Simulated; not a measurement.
TaSi2: the effect of Hubbard term

TaSi2:

```
CELL_PARAMETERS angstrom
4.78000 0.00000 0.00000
-2.39000 4.13960 0.00000
0.00000 0.00000 6.56400
ATOMIC_POSITIONS crystal
Ta 0.00000 0.50000 0.16667
Ta 0.50000 0.50000 0.83333
Ta 0.50000 0.00000 0.50000
Si 0.33330 0.16665 0.16667
Si 0.16665 0.83335 0.83333
Si 0.83335 0.66670 0.50000
Si 0.66670 0.83335 0.16667
Si 0.83335 0.16665 0.83333
Si 0.16665 0.33330 0.50000
```

Alike in all runs:

| Quantity | Value |
| --- | --- |
| Program | unnamed code |
| Task | single point |
| Functional | r2SCAN |
| Potentials or basis | built-in PAW |
| Cutoff | 500 eV (not typed: the program's choice for these potentials) |
| k mesh | 5 × 5 × 3 |
| Occupations | fermi-dirac, width 0.05 eV |
| Spin | no spin polarisation |
| Hubbard projectors | ortho-atomic (the default) |
| Double counting | fll (the default) |

```csv
Hubbard term,pressure (GPa),largest force (eV/Å)
none,0.2,0.84
Ta d U = 2 eV,0.8,0.87
Ta d U = 3 eV,1.2,0.89
Ta d U = 4 eV,?,?
Ta d U = 5 eV,1.9,0.92
Ta d U = 6 eV,2.4,0.94
```

Q: What does the run with Hubbard term Ta d U = 4 eV give?

A: Pressure 1.5 GPa; largest force 0.90 eV/Å.

Worked out: A straight line through the other rows of the pressure, of slope 0.364 GPa per eV, gives 1.6 GPa, against the run's 1.5. A straight line through the other rows of the largest force, of slope 0.0166 eV/Å per eV, gives 0.91 eV/Å, against the run's 0.90.

Caveats: the cell's inner coordinates are idealised or old, which leaves forces on the atoms; the PAW data sets come from PBE, with cores solved anew for the run's functional, which leaves a small shift of forces and pressure; U without spin polarisation on a metal has little footing (some runs); the U is typed as a test and isn't derived for this compound (some runs).

Wall time of the runs with 9 atoms in the input: r2SCAN+U single point (5 runs), 5.1 to 7.4 s each; r2SCAN single point, 6.8 s. They ran on 4 threads of Arm Neoverse V1. Launch command: `dft run input.yaml --threads 4 --pin off --max-ram 11264MiB --backend cpu --events-out ev --progress --plain --runs-dir out`. This isn't a like-for-like benchmark. The hosts were shared with other jobs. The program was a development build.
